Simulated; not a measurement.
A crystal relaxed with r2SCAN has space group R3m:H (No. 160) and a = 4.002 Å, c = 19.589 Å.

| atom | site | x | y | z |
| --- | --- | --- | --- | --- |
| Zn | 3a | 0.6667 | 0.3333 | 0.3245 |
| Xx | 3a | 0.3333 | 0.6667 | 0.1745 |
| P | 3a | 0.3333 | 0.6667 | 0.3000 |
| P | 3a | 0.0000 | 0.0000 | 0.1177 |

The r2SCAN gap is direct at Γ: 0.11 eV. With PBE the bands overlap by 0.01 eV (counted from 1, band 18 peaks at Γ and band 19 bottoms out at Γ–T (0.10 of the way from Γ)): no gap. With LDA the bands overlap by 0.01 eV (counted from 1, band 18 peaks at Γ and band 19 bottoms out at Γ–T (0.10 of the way from Γ)): no gap. Meshes: r2SCAN 8×8×8, PBE 8×8×8, LDA 8×8×8.

**Question.** Which element is Xx?
A. Sn
B. Ti
C. Ge
D. Si

**Answer.** A. Xx is Sn: an ordered 4-atom cell of ZnSnP₂ on the zincblende lattice (R3m). Zn is surrounded by 4 P at 2.36–2.48 Å; Sn is surrounded by 4 P at 2.46–2.57 Å; P is surrounded by 3 Zn at 2.36 Å and 1 Sn at 2.46 Å; P is surrounded by 1 Zn at 2.48 Å and 3 Sn at 2.57 Å.

The calculation is spin-unpolarised, and the structure need not be a phase that has been made.

Spin-orbit coupling is left out, which matters wherever the heavy atoms make up the band edges.

Where an edge lies off the special points, it is a point of the mesh or the k point where a search put PBE's edge or least direct gap, reused for the other functionals, whose own edges may lie a little apart; PBE's own value is read along its path and can be a few hundredths of an eV high.

Gaps or overlaps of about a tenth of an eV are at the limit of these meshes: between the points read a gap can be smaller or closed.

Wall-clock times with 4 atoms in the input: LDA single point, 16 s; PBE band structure, 22 s; r2SCAN single point, 44 s; PBE relaxation, 1.7 min; r2SCAN relaxation, 1.7 min. They ran on 2 threads of Arm Neoverse N1. Launch command: `dft run input.yaml --threads 2 --pin off --max-ram 2211MiB --backend cpu --events-out ev --progress --plain --runs-dir out`. This isn't a like-for-like benchmark. The hosts were shared, and the program was a development build.
